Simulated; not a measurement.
Theory: DFT PBE, scalar-relativistic, plane waves, PAW, and for the lanthanide a 4f-in-core norm-conserving potential. All cells share a 630 eV cutoff and Γ-centred k meshes spaced about 0.3 Å⁻¹ or finer (0.25 for metals, 2π included). No spin polarisation.

Relaxed structures of DyI₃, with energies over the first row. Coordination counts I atoms around Dy (those within 1.25 times the shortest such distance or 1.15 times the sum of covalent radii, 1.27 where that leaves under three).

| # | form | sites | V (Å³/atom) | coordination | ΔE (meV/atom) |
| --- | --- | --- | --- | --- | --- |
| 1 | P-62m | Dy 1a; I 3g | 55.6 | Dy 6 | 0 |
| 2 | Immm | Dy 2c; I 4j, 2b | 48.8 | Dy 6 | 2 |

A further structure, relaxed alike:

```yaml
crystal:
  lattice:
    - [8.52615, 0.00000, 0.00000]
    - [0.00000, 8.52615, 0.00000]
    - [0.00000, 0.00000, 6.02986]
  atoms:
    - { symbol: Dy, position: [0.00000, 0.50000, 0.00086] }
    - { symbol: Dy, position: [0.50000, 0.00000, 0.99914] }
    - { symbol: I, position: [0.75000, 0.75000, 0.00000] }
    - { symbol: I, position: [0.25000, 0.25000, 0.00000] }
    - { symbol: I, position: [0.75000, 0.25000, 0.00000] }
    - { symbol: I, position: [0.25000, 0.75000, 0.00000] }
    - { symbol: I, position: [0.00000, 0.50000, 0.50053] }
    - { symbol: I, position: [0.50000, 0.00000, 0.49947] }
```

Task: Place it among the others.

Result: It is the highest, 97 meV/atom above row 1, with space group P4/nmm (No. 129) and 54.8 Å³/atom. Counting I atoms around Dy, this cell and row 1 both have Dy 6. Around Dy lie 6 I at 3.01–3.02 Å; I on a site of symmetry 2/m has 2 Dy at 3.01 Å; I on a site of symmetry 4mm has 2 Dy at 3.01–3.02 Å.

Weakly bound directions are ill-defined at this level, which has no dispersion term (P-62m, Immm), and this can change margins and order among such cells. These runs have no spin–orbit coupling, which can matter for I. With atoms moved at random, the further cell (by 27 meV/atom) fell into a lower structure. Row 1 and row 2 had no clear such test and can be saddle points.

The lanthanide is trivalent by construction, without f bands, f moments or other valences.

Wall time of the runs, where recorded: PBE cell relaxation (3 runs, 4 to 8 atoms), 2.7 to 12 min each on one thread; PBE phonon run, 22 min on 3 threads. They ran on Arm Neoverse V2. Launch command of the longest: `dft run input.yaml --threads 3 --pin off --max-ram 8448MiB --backend cpu --events-out ev --progress --plain --runs-dir out`. This isn't a like-for-like benchmark. The hosts were shared, so the times are rough. The program was a development build.
